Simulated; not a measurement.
C5H6 can be A, `C1=CCC=C1`, or B, `CC1=CC=C1`.

Calculated with an electronic-structure code (gas phase, PBE0-D4/def2-TZVP geometries, no zero-point term in ΔE). CBS: MP2 limit from def2 TZ/QZ plus the TZ coupled-cluster correction, frozen cores. Functionals use def2-TZVPP. B3LYP here is the variant with VWN-RPA as its local correlation; programs differ in this.

Which isomer does CCSD(T)/CBS put lower? Give the gap. (Estimate.)

The program gave: A, by 256.5 kJ/mol.

Give E(B) − E(A) in kJ/mol with CCSD(T)/def2-SVP, BLYP-D4, CCSD(T)/def2-TZVPP, PBE-D4, B2PLYP, B3LYP, HF/def2-TZVPP. (An estimate is asked.)

Computed: CCSD(T)/def2-SVP 255.3, BLYP-D4 259.4, CCSD(T)/def2-TZVPP 257.4, PBE-D4 262.4, B2PLYP 266.6, B3LYP 263.9, HF/def2-TZVPP 274.7. None reverses the order clearly.

Does the order hold for the free energy at 298.15 K (harmonic terms from PBE0-D4)? (An estimate is asked.)

The calculation gave: Yes: G(B) − G(A) = +243.4 kJ/mol.

Largest T1 diagnostic: 0.012.

Leaving LDA and LC-ωPBE aside and taking each functional with its dispersion term where it has one, the values, not all of them listed here, spread over 22.4 kJ/mol, from BLYP-D4 to r2SCAN0-D4. LDA lies +17.6 kJ/mol from PBE without D4. From BLYP to BHLYP (50 % exact exchange), in def2-TZVPP and without D4, E(B) − E(A) moves by +20.9 kJ/mol.

Wall-clock times of runs on species here (11 atoms): BLYP-D4/def2-TZVPP single point (2 runs), 3.3 to 3.4 s each; PBE-D4/def2-TZVPP single point (2 runs), 4.1 to 4.3 s each; CCSD(T)/def2-SVP single point (2 runs), 7.5 to 9 s each; CCSD(T)/def2-TZVPP single point (2 runs), 3.3 to 13 min each. They ran on 2 threads of Arm Neoverse V1 (where recorded). Some hosts were shared with other jobs. The program was a development build.
